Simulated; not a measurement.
## Relaxing yttrium (dhcp)

Computed with DFT, RPBE, plane waves (420 eV) with PAW, scalar-relativistic. (PAW data from PBE, frozen cores regenerated.)

k-point mesh 10×10×3, Fermi-Dirac smearing 0.1 eV, no spin polarisation. Cell and atoms relax.

Starting structure:

```
CELL_PARAMETERS angstrom
3.60075 0.00000 0.00000
-1.80038 3.11834 0.00000
0.00000 0.00000 11.76006
ATOMIC_POSITIONS crystal
Y 0.00000 0.00000 0.00000
Y 0.00000 0.00000 0.50000
Y 0.33333 0.66667 0.25000
Y 0.66667 0.33333 0.75000
```

What cell does the relaxation end in?

P6_3/mmc with a = 3.657 Å, c = 11.735 Å (c/a = 3.209); 33.98 Å³ per atom against 33.01 at the start (2.9 %).

How much energy does the relaxation gain?

4.5 meV per atom.

Path of the relaxation (the plane waves are chosen anew near the end, which can shift the energy a little):

| step | E − E(final) (meV/atom) | V (Å³/atom) | P (GPa) | max force (eV/Å) |
| --- | --- | --- | --- | --- |
| 0 | 4.47 | 33.012 | 1.08 | 0.000 |
| 1 | 0.10 | 33.991 | -0.02 | 0.000 |
| 2 | 0.02 | 33.983 | -0.01 | 0.000 |
| 3 | 0.00 | 33.983 | -0.01 | 0.000 |

Timing: the RPBE relaxation behind this (4 atoms in its input) took 7.4 s of wall time on 2 threads of Arm Neoverse V2. The host was shared, so the time is rough. The program was a development build.
